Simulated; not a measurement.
The elements of this relaxed trial crystal are hidden behind letters.

```
lattice vectors (Å)
   4.0408    0.0000    0.0000
   0.0000    4.0408    0.0000
   0.0000    0.0000   13.8215
fractional positions
X 0.5000 0.5000 0.2215
X 0.5000 0.5000 0.7785
Z 0.0000 0.0000 0.0000
Q 0.5000 0.0000 0.3228
Q 0.0000 0.5000 0.1216
Q 0.0000 0.5000 0.6772
Q 0.5000 0.0000 0.8784
Q 0.0000 0.0000 0.5000
```

Level of theory: DFT PBE, scalar-relativistic, plane waves, PAW. Cutoff 420 eV, Γ-centred 8×8×4 mesh (8-atom cell), Gaussian smearing of 0.10 eV, no spin polarisation.

* Space group: P-4m2 (No. 115)
* Conventional cell: a = 4.041 Å, c = 13.822 Å
* Volume per atom: 28.21 Å³
* Density: 5.31 g/cm³
* Energy over the elements: −0.12 eV/atom
* Gap on the 8×8×4 mesh of the 8-atom cell: 0 eV (a metal)

Energies are uncorrected and count from the elements' standard states at the same level.

Q: X is an s-block element of period 2, Z is a d-block element of period 4 and Q is a p-block element of period 5. Which elements are they?

A: X = Be, Z = Zn, Q = Te, so the formula is Be2ZnTe5. Density times volume gives a mean mass of 5.31 × 28.21/1.6605 = 90.2 u per atom, and this set has 90.2 u. Among the elements that the hints allow, noble gases aside, only these give it. Around Be lie 4 Te at 2.45–2.46 Å; Zn has 4 Te at 2.63 Å; Te on a site of symmetry 2mm has 2 Be at 2.46 Å and 2 Te at 3.18 Å; 2 more sites not described.

These runs have no spin–orbit coupling, which can matter for Te. Symmetry constrained the relaxation, so the result can be a saddle point. Another cell of the same search, in I4, lies 32 meV/atom lower, so this cell isn't the stable form at this level.

Cost: 3 of the runs behind this (PBE cell relaxation; inputs of 8 atoms) took 78 s to 5.8 min of wall time each, on one thread of AMD EPYC 7R43 (Zen 3). Launch command: `dft run input.yaml --threads 1 --pin off --max-ram 2560MiB --backend cpu --events-out ev --progress --plain --runs-dir out`. The hosts were shared, and the program was a development build.
